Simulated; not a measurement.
## Heating and cooling a random packing of Si3P2Au3

A packing of 16 atoms, thrown in at random and pushed apart as soft spheres with like charges further apart (6 Au, 4 P, 6 Si) went through Langevin stages in a fixed cell of 16.67 Å³/atom, at one k point, without spin and with a Fermi–Dirac width of kT (0.05 eV at least). Theory: DFT PBE, scalar-relativistic, plane waves, PAW.

```
thermostat (K) duration (fs) friction (1/fs) cutoff (eV) mean T (K) mean P (GPa) mean square displacement (Å²)
          1960             72            0.030          320        2520          16.8                           0.31
          1960            570            0.030          420        2042          17.1                           1.45
          1410            474            0.030          420        1618          14.5                           0.76
           780            537            0.030          420         716          10.9                           0.23
           300            681            0.030          420         324          10.6                           0.09
```

Means run over the second half of a stage; pressure includes the kinetic part; displacements count from the stage's start, the atoms' common shift taken off. In so short a run the atoms moved about a bond length or less in the hot stages, so this is an annealed packing, not a quenched equilibrium liquid.

Cell and atoms were then relaxed on coarser meshes and computed once more: Cutoff 420 eV; k points 5×5×6 on the computed 16-atom cell (Γ-centred); Gaussian smearing, width 0.10 eV; no spin polarisation.

Q: What structure is left?

A: One draw of many: 19.04 Å³/atom with no gap on the mesh, 0.11 eV/atom above the elements' standard states (static lattices, no corrections for gases) (a random packing after short dynamics, relaxed).

Counting as bonded all pairs within 1.2 times the summed covalent radii:

```
atom → neighbour mean count mean length (Å) spread (Å)
         Au → Au        2.67             2.93        0.10
          Au → P        1.33             2.56        0.16
         Au → Si        2.00             2.52        0.10
          P → Au        2.00             2.56        0.16
           P → P        1.00             2.21        0.01
          P → Si        1.25             2.32        0.03
         Si → Au        2.00             2.52        0.10
          Si → P        0.83             2.32        0.03
         Si → Si        1.67             2.49        0.06
```

Angles between all pairs of such bonds at an atom (mean ± spread): 103 ± 32° at Au, 107 ± 21° at P, 106 ± 22° at Si.

```
CELL_PARAMETERS angstrom
7.44211 0.58469 -0.54396
0.57360 6.79445 -0.27047
-0.51867 -0.25624 6.11103
ATOMIC_POSITIONS crystal
Si 0.00999 0.02384 0.23467
Si 0.27737 0.21196 0.30061
Si 0.03582 0.72972 0.93961
Si 0.73214 0.91570 0.80669
Si 0.97601 0.49273 0.61706
Si 0.96008 0.17249 0.74766
Au 0.29567 0.83407 0.44899
Au 0.47953 0.05110 0.03369
Au 0.74158 0.07253 0.43078
Au 0.54784 0.63467 0.18753
Au 0.79381 0.30129 0.05376
Au 0.07764 0.53848 0.26825
P 0.53068 0.49904 0.80410
P 0.66574 0.63771 0.57372
P 0.46875 0.21321 0.63813
P 0.20846 0.92850 0.80869
```

The final mesh leaves forces up to 0.24 eV/Å and stresses up to 0.5 GPa: the relaxation ran on a coarser mesh, so the cell's shape, its bonds and its energy belong partly to that mesh.

Spin-orbit coupling is left out, which matters for the bands of heavy elements.

Cost: 6 runs of about 46 core-minutes in all (earlier runs that led there not counted), on Intel Xeon Platinum 8259CL (Skylake/Cascade Lake) (shared hosts).